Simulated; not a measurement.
# AlAs: a trial structure relaxed, part 2 of 2

Aim: relax a trial structure of AlAs and see where it ends.

DFT PBE, scalar-relativistic, plane waves, PAW. Earlier steps stand in the parts before.

## 4. Variant: ecutwfc 300 eV, dr2_threshold 1.0e-08

Input file input.yaml:

```yaml
crystal:
  lattice:
    - [4.0456771, 0.0, 0.0]
    - [-2.0228386, 3.5036592, 0.0]
    - [0.0, 0.0, 13.2561922]
  atoms:
    - { symbol: Al, position: [0.0, 0.0, 0.093654] }
    - { symbol: Al, position: [0.0, 0.0, 0.593654] }
    - { symbol: Al, position: [0.3333333, 0.6666667, 0.343728] }
    - { symbol: Al, position: [0.6666667, 0.3333333, 0.843728] }
    - { symbol: As, position: [0.0, 0.0, 0.406631] }
    - { symbol: As, position: [0.0, 0.0, 0.906631] }
    - { symbol: As, position: [0.3333333, 0.6666667, 0.155987] }
    - { symbol: As, position: [0.6666667, 0.3333333, 0.655987] }
basis:
  ecutwfc: "300 eV"
kpoints:
  mp_grid: { grid: [12, 12, 2] }
hamiltonian:
  xc: pbe
scf:
  occupations: { method: gaussian, width: 0.02 }
  convergence: { dr2_threshold: 1.0e-08 }
output:
  forces: true
  eigenvalues: true
  stress: true
relax:
  adjacent_minimum: "off"
  f_tol: 0.01
  max_steps: 80
  cell: { stress_tol: 0.05 }
```

Run with:

```sh
dft run input.yaml --threads 4 --pin off --max-ram 8192MiB --backend cpu --events-out ev --progress --plain --runs-dir out
```

Log:

```text
Warning: basis.ecutwfc = 300 eV is below the records' recommended 420 eV, and the density's cutoff is lower with it unless basis.ecutrho_ratio is high enough to keep the records' density cutoff: compare with a run at a higher cutoff
Warning: relax.cell: scf.convergence.dr2_threshold = 1e-8 eV is looser than the 8e-10 eV advised for a relaxation that steers and ends on the stress (1e-10 eV for each atom of the cell: 8). What an SCF threshold leaves in a stress goes as its square root, and in the free energy as the threshold itself, and one threshold admits the most on a small cell: of the crystals measured, under no hybrid functional and no lock of the moments, on runs that ended without the residual-converged pass, on stresses that held no estimate of that error, the worst erred by over 100 MPa in a component at 1e-7 eV an atom and by under 5 at 1e-10. Set scf.convergence.dr2_threshold to 8e-10 eV or tighter. The threshold is an SCF's pass mark: one that does not reach it within its budget of iterations ends unconverged, or closes short of it on a stop that the run arms, and scf.convergence.dr2_threshold's page says what that costs each kind of run
Warning: RAYON_NUM_THREADS=4 ignored (pool sized by the plan → 4); use --threads N
The last accepted step is kept in <dir> (removed where the run ends without a failure and the disk answers)
Engine: dft, aarch64-unknown-linux-gnu
Pseudopotentials: kind: paw
Pseudopotential: Al, paw, valence charge 3, recommended cutoff 420 eV (normal), Al.paw
Pseudopotential: As, paw, valence charge 15, recommended cutoff 420 eV (normal), As.paw
Functional definition: PBE
  parameter kappa = 0.804
  parameter beta = 0.06672455060314922
  exchange = pbe_x(kappa = kappa, mu = beta*pi^2/3)
  correlation = pbe_c(beta = beta)
Crystal: 8 atoms, lattice volume = 187.902 Å³
Basis set: ecut = 300 eV, 2209 PW (Γ), exchange–correlation on 48×48×150 points (8 copies of the dense FFT grid, shifted against one another)
Bands: 44, of which v1, the nominal top of the filled ones, is band 36 counted from 1 (35 counted from 0)
Symmetry: 12 space group operations
Space group: P63mc (ITA 186), of the structure as read, at distance tolerance 5.7e-5 Å
k-points: 38 of 288
Non-local potential: Al, projectors of the file, l = 0: 2, l = 1: 2, l = 2: 1
Non-local potential: As, projectors of the file, l = 0: 2, l = 1: 2, l = 2: 3, l = 3: 1
PAW form: soft (Blöchl's): semilocal exchange-correlation on the pseudo side does not see the compensation charge
PAW one-centre angular grid: Al, 110 points (default); XC on 64 Gauss nodes
PAW one-centre angular grid: As, 590 points (default); XC on 64 Gauss nodes
Initial density: superposition of atomic densities (neutral atoms: chi_scale 0, normalization atom), corrected by the library's trained network
Initial wavefunctions: pseudopotential atomic-orbital guess
Functional: x = pbe(κ = 0.804, μ = 0.2195149727645171), c = pbe(β = 0.06672455060314922)
SCF iter   1: F=—  HF=-21578.067297 eV  |F-HF|=—  |Δ(HF+E_count)|=         —  Δρ=2.04e-3  dr2=9.80e-3  ethr=1.77e-3  ⟨swp⟩=7.2  Hψ=6897  notcnv=0  defer=1
preconditioner: auto → Resta (q_TF=auto, 2.325 Å⁻¹)  ε∞=4.4  [insulator: Δε(μ)=1.637 eV  Ē_g=8.258 eV  σ=0.020 eV  W_gap=1.00  n_scr=50 (ndim 8)  ℏωp=15.3 eV  f_vac=0.015  D(μ)=0.00/eV (n_scr^D=0)  ε∞_Penn≈4.4]
SCF iter   2: F=—  HF=-21578.059286 eV  |F-HF|=—  |Δ(HF+E_count)|=   8.01e-3  Δρ=1.03e-3  dr2=2.06e-3  ethr=1.36e-5  ⟨swp⟩=2.1  Hψ=3542  notcnv=0  defer=110
SCF iter   3: F=—  HF=-21578.059873 eV  |F-HF|=—  |Δ(HF+E_count)|=   5.87e-4  Δρ=4.67e-4  dr2=5.12e-4  ethr=2.87e-6  ⟨swp⟩=2.0  Hψ=2703  notcnv=0  defer=110
SCF iter   4: F=—  HF=-21578.060039 eV  |F-HF|=—  |Δ(HF+E_count)|=   1.66e-4  Δρ=8.57e-5  dr2=1.54e-5  ethr=7.11e-7  ⟨swp⟩=2.0  Hψ=2016  notcnv=0  defer=110
SCF iter   5: F=—  HF=-21578.059961 eV  |F-HF|=—  |Δ(HF+E_count)|=   7.81e-5  Δρ=2.20e-5  dr2=1.34e-6  ethr=2.14e-8  ⟨swp⟩=2.0  Hψ=2702  notcnv=0  defer=110
SCF iter   6: F=—  HF=-21578.059962 eV  |F-HF|=—  |Δ(HF+E_count)|=   1.68e-6  Δρ=7.77e-6  dr2=1.67e-7  ethr=1.86e-9  ⟨swp⟩=2.0  Hψ=2675  notcnv=0  defer=110
SCF iter   7: F=—  HF=-21578.059962 eV  |F-HF|=—  |Δ(HF+E_count)|=   8.55e-8  Δρ=3.54e-6  dr2=2.21e-8  ethr=2.32e-10  ⟨swp⟩=2.0  Hψ=2930  notcnv=0  defer=110
SCF iter   8: F=-21578.059962 eV  HF=-21578.059962 eV  |F-HF|=2.67e-9  |Δ(HF+E_count)|=   7.27e-8  Δρ=7.40e-7  dr2=1.30e-9  ethr=1.39e-11  ⟨swp⟩=8.8  Hψ=6187  notcnv=0
SCF 1 converged in 8 iterations: F = -21578.059962 eV  dr2 = 1.30e-9
relax step   1: F+E_penalty+E_count = -21578.05996243 eV  Δ(F+E_penalty+E_count) = +0.000e0 eV  max|allowed force component| = 2.338e-3 eV/Å  Δτ_max = 0.0000 Å  P = +0.060 GPa  Ω = 187.902 Å³  (8 SCF iters, accepted)
Crystal: 8 atoms, lattice volume = 188.064 Å³
Initial density: handed on by an earlier stage of this run
Initial wavefunctions: those handed on with the density
iter 1 solved again at ethr=6.03e-9 eV; its pass at ethr=3.10e-3 eV (dr2=4.34e-6 eV) is discarded
SCF iter   1: F=—  HF=-21578.057349 eV  |F-HF|=—  |Δ(HF+E_count)|=         —  Δρ=3.81e-5  dr2=4.16e-6  ethr=6.03e-9  ⟨swp⟩=2.1  Hψ=7309  notcnv=0
preconditioner: auto → Resta (q_TF=auto, 2.325 Å⁻¹)  ε∞=4.4  [insulator: Δε(μ)=1.659 eV  Ē_g=8.266 eV  σ=0.020 eV  W_gap=1.00  n_scr=50 (ndim 8)  ℏωp=15.3 eV  f_vac=0.014  D(μ)=0.00/eV (n_scr^D=0)  ε∞_Penn≈4.4]
SCF iter   2: F=—  HF=-21578.057245 eV  |F-HF|=—  |Δ(HF+E_count)|=   1.04e-4  Δρ=2.38e-5  dr2=1.46e-6  ethr=5.77e-9  ⟨swp⟩=2.0  Hψ=3040  notcnv=0
SCF iter   3: F=—  HF=-21578.057244 eV  |F-HF|=—  |Δ(HF+E_count)|=   1.22e-7  Δρ=9.37e-6  dr2=3.04e-7  ethr=2.03e-9  ⟨swp⟩=1.0  Hψ=1672  notcnv=0
SCF iter   4: F=—  HF=-21578.057245 eV  |F-HF|=—  |Δ(HF+E_count)|=   4.72e-8  Δρ=2.46e-6  dr2=1.27e-8  ethr=4.22e-10  ⟨swp⟩=2.0  Hψ=2279  notcnv=0
SCF iter   5: F=-21578.057245 eV  HF=-21578.057245 eV  |F-HF|=1.33e-9  |Δ(HF+E_count)|=   2.31e-8  Δρ=5.28e-7  dr2=9.63e-10  ethr=1.39e-11  ⟨swp⟩=4.0  Hψ=5010  notcnv=0
SCF 2 converged in 5 iterations: F = -21578.057245 eV  dr2 = 9.63e-10
relax step   2: F+E_penalty+E_count = -21578.05724454 eV  Δ(F+E_penalty+E_count) = +2.718e-3 eV  max|allowed force component| = 3.112e-4 eV/Å  Δτ_max = 0.0003 Å  P = -0.016 GPa  Ω = 188.064 Å³  energy of the carried Pulay correction = -2.741e-3 eV  (5 SCF iters, accepted)
Initial wavefunctions: pseudopotential atomic-orbital guess (no wavefunctions were taken with the density)
iter 1 solved again at ethr=4.51e-8 eV; its pass at ethr=3.10e-3 eV (dr2=3.25e-5 eV) is discarded
SCF iter   1: F=—  HF=-21578.060687 eV  |F-HF|=—  |Δ(HF+E_count)|=         —  Δρ=2.65e-5  dr2=9.18e-8  ethr=4.51e-8  ⟨swp⟩=3.2  Hψ=10840  notcnv=0
SCF iter   2: F=—  HF=-21578.060601 eV  |F-HF|=—  |Δ(HF+E_count)|=   8.62e-5  Δρ=1.43e-5  dr2=5.31e-8  ethr=1.28e-10  ⟨swp⟩=2.4  Hψ=3133  notcnv=0
SCF iter   3: F=—  HF=-21578.060606 eV  |F-HF|=—  |Δ(HF+E_count)|=   4.71e-6  Δρ=5.60e-6  dr2=1.08e-8  ethr=7.37e-11  ⟨swp⟩=2.1  Hψ=3035  notcnv=0
SCF iter   4: F=-21578.060607 eV  HF=-21578.060607 eV  |F-HF|=6.69e-10  |Δ(HF+E_count)|=   7.31e-7  Δρ=4.00e-7  dr2=1.90e-10  ethr=1.39e-11  ⟨swp⟩=4.6  Hψ=5020  notcnv=0
SCF 3 converged in 4 iterations: F = -21578.060607 eV  dr2 = 1.90e-10
relax step   3: F+E_penalty+E_count = -21578.06060658 eV  Δ(F+E_penalty+E_count) = -3.362e-3 eV  max|allowed force component| = 3.485e-4 eV/Å  Δτ_max = 0.0000 Å  P = +0.002 GPa  Ω = 188.064 Å³  stress off target by 7.31e-3 GPa  SCF on the basis re-selected at this cell (its energy is not comparable with the rows above)  (4 SCF iters)
basis re-selected at this cell: Δ(F+E_penalty+E_count) = -3.362e-3 eV, ΔP = +0.018 GPa vs the last step (what re-selecting the basis moved, of the pressure what is left beyond the Pulay correction that the steps carried, after the strain that the cell walked since its last selection, with what the two solves' SCF thresholds leave and, on support functions, any second-order correction that the steps lacked; it is no measure of the basis error at this ecutwfc). This SCF's stress stands 7.31e-3 GPa from its target on what of the cell is left free (relax.cell.stress_tol is 5.00e-2 GPa) and its largest allowed force component is 3.48e-4 eV/Å (relax.f_tol is 1.00e-2 eV/Å): within both
SCF converged after 4 iterations
Free energy (F): -21578.060607 eV
Harris-Foulkes:  -21578.060607 eV  (|F-HF|=6.69e-10)
Internal energy: -21578.060607 eV  (E = F + TS)
E sigma→0 (E₀):  -21578.060607 eV
Fermi energy:    6.857887 eV
--- Per-component energies (eV) ---
  E_band       = -1095.733724
  E_kinetic    = 502.380113
  E_local      = -8571.591739  (includes V_loc(G=0)·N_el)
  E_nonlocal   = -2632.653182
  E_hartree    = 4571.184563
  E_xc         = -474.402088
  E_vxc        = -431.166445  (∫ρ·V_xc dr)
  E_paw        = -9219.116208  (= ΣΔE_a)
  E_vpaw       = 894.926956  (= ΣTr[D̂ρ^β])
  E_aug_tail   = 0.000630  (compensation charges beyond the density's cutoff)
  E_ewald      = -5753.862695
  E_smearing   = -0.000000  (= −TS)
  E_closure    = -0.000000  (closes the sum)
  Σ components = -21578.060607   (vs F -21578.060607, Δ=0.00e0)
--- Forces (eV/Å), atoms counted from 1 ---
  atom   1  Al    -0.00000000     0.00000000    -0.00027936
  atom   2  Al     0.00000000    -0.00000000    -0.00027936
  atom   3  Al     0.00000000    -0.00000000    -0.00009060
  atom   4  Al    -0.00000000    -0.00000000    -0.00009060
  atom   5  As    -0.00000000     0.00000000     0.00002269
  atom   6  As     0.00000000    -0.00000000     0.00002269
  atom   7  As     0.00000000    -0.00000000     0.00034886
  atom   8  As     0.00000000     0.00000000     0.00034886
  max |Σ_I F_I| component: 3.17e-6 eV/Å
--- Stress (GPa, compression-positive) ---
       -0.000653       0.000000       0.000000
        0.000000      -0.000653       0.000000
        0.000000       0.000000       0.007315
  P = ⅓ Tr σ = 0.0020 GPa (0.020 kbar)
--- Band table (eV; the first three rows and the last of 38) ---
  k-point 0: bands = ["-28.5279", "-28.5271", "-28.5257", "-28.5257", "-28.5256", "-28.5256", "-28.5183", "-28.5178", "-28.5173", "-28.5173", "-28.5170", "-28.5170", "-28.5168", "-28.5168", "-28.5161", "-28.5161", "-28.5077", "-28.5077", "-28.5076", "-28.5076", "-5.6946", "-5.1484", "-5.1452", "-4.3590", "0.5688", "2.6373", "2.6617", "5.1597", "5.1597", "5.5018", "5.5018", "5.5752", "5.5752", "5.9693", "6.0284", "6.0284", "7.7943", "7.8751", "8.3304", "8.6479", "10.1374", "10.1374", "10.3320", "10.4220"]
  k-point 1: bands = ["-28.5275", "-28.5275", "-28.5259", "-28.5259", "-28.5259", "-28.5259", "-28.5181", "-28.5181", "-28.5179", "-28.5179", "-28.5179", "-28.5179", "-28.5165", "-28.5165", "-28.5165", "-28.5165", "-28.5082", "-28.5082", "-28.5082", "-28.5082", "-5.5488", "-5.5488", "-4.6318", "-4.6318", "1.1691", "1.1691", "4.5419", "4.5419", "5.2613", "5.2613", "5.2613", "5.2613", "5.8700", "5.8700", "5.8700", "5.8700", "8.0274", "8.0274", "8.6987", "8.6987", "10.3064", "10.3064", "10.3064", "10.3064"]
  k-point 2: bands = ["-28.5279", "-28.5274", "-28.5264", "-28.5257", "-28.5256", "-28.5255", "-28.5187", "-28.5182", "-28.5178", "-28.5178", "-28.5172", "-28.5171", "-28.5170", "-28.5166", "-28.5165", "-28.5159", "-28.5084", "-28.5080", "-28.5079", "-28.5075", "-5.6365", "-5.0955", "-5.0922", "-4.3180", "0.6187", "2.6131", "2.6393", "4.6320", "5.0270", "5.0703", "5.1470", "5.4121", "5.4210", "5.4669", "5.9063", "5.9755", "8.3295", "8.3566", "8.7727", "9.0798", "10.0346", "10.2581", "10.2658", "10.4008"]
  k-point 37: bands = ["-28.5267", "-28.5267", "-28.5256", "-28.5256", "-28.5252", "-28.5252", "-28.5179", "-28.5179", "-28.5170", "-28.5170", "-28.5168", "-28.5168", "-28.5165", "-28.5165", "-28.5159", "-28.5159", "-28.5078", "-28.5078", "-28.5077", "-28.5077", "-3.9729", "-3.9729", "-3.9614", "-3.9614", "1.0014", "1.0014", "1.0182", "1.0182", "2.5257", "2.5257", "3.0156", "3.0156", "4.1424", "4.1424", "4.4019", "4.4019", "8.4956", "8.4956", "9.9075", "9.9075", "11.0714", "11.0714", "11.5758", "11.5758"]
--- Relaxed structure (2 steps of the walk, 2 accepted, 1 SCFs on fresh bases) ---
  F+E_penalty+E_count = -21578.06060658 eV   max|allowed force component| = 3.485e-4 eV/Å   (the final SCF, on the basis selected at the relaxed cell)
  cell:  # Å, volume = 188.0639 Å³
    - [4.047062213364175, 2.887739662666298e-8, 1.1586159752522036e-19]
    - [-2.0235311316906466, 3.504858673030755, -7.051536257713008e-20]
    - [3.7963573378545632e-19, -4.761404548654301e-20, 13.258519862906414]
  atoms:
    - { symbol: Al, position: [3.595684102840824e-21, -2.9627159053887646e-29, 0.09367376850041147] }
    - { symbol: Al, position: [3.595684102840487e-21, -2.9624521996880785e-29, 0.5936737685004115] }
    - { symbol: Al, position: [0.33333333333333337, 0.6666666666666666, 0.34373634995559715] }
    - { symbol: Al, position: [0.6666666666666667, 0.33333333333333326, 0.8437363499555971] }
    - { symbol: As, position: [-1.894060623798061e-21, 1.5607135920839307e-29, 0.4066205867553573] }
    - { symbol: As, position: [-1.8940606237999266e-21, 1.5604206400837962e-29, 0.9066205867553574] }
    - { symbol: As, position: [0.33333333333333337, 0.6666666666666666, 0.15596929478863414] }
    - { symbol: As, position: [0.6666666666666667, 0.33333333333333326, 0.6559692947886342] }
```

Wall time 14 s (4 threads of Arm Neoverse V1, shared host); peak memory 0.48 GiB.

| run | ending | energy change | pressure (GPa) | gap (eV) | force (eV/Å) | cycles | time |
| --- | --- | --- | --- | --- | --- | --- | --- |
| step 3 | converged | 0 | 0.0 | 1.66 | 0.00 | - | 16 s |
| variant | converged | +48.0 meV/atom | 0.0 | 1.66 | 0.00 | - | 14 s |

Changing the cutoff and convergence setting moves the energy by +48.0 meV/atom, and the final volume goes from 187.90 to 188.06 Å³. The lower cutoff gives the higher energy: the smaller basis describes the state less well. The log warns that the cutoff is under what these potentials recommend, so the shift is basis error. The variant is not converged in its settings.

## 5. What came out

This closing draws on all 2 parts.

```
                              quantity                                                                        value
symmetry at the end (tolerance 0.02 Å)                                                 space group P6_3mc (No. 186)
                     conventional cell  a = 4.046 Å, b = 4.046 Å, c = 13.256 Å, α = 90.00°, β = 90.00°, γ = 120.00°
                                volume                                                                23.49 Å³/atom
              energy over the elements                                                                -0.49 eV/atom
                       gap on the mesh                                                                      1.66 eV
```

The space group P6_3mc (No. 186) is kept, at nearly the size of the first guess. A negative formation energy is needed for stability but isn't enough; other structures and compounds were not set against it here. No finished test with a distortion of lower symmetry is shown, so the end may be a saddle point.
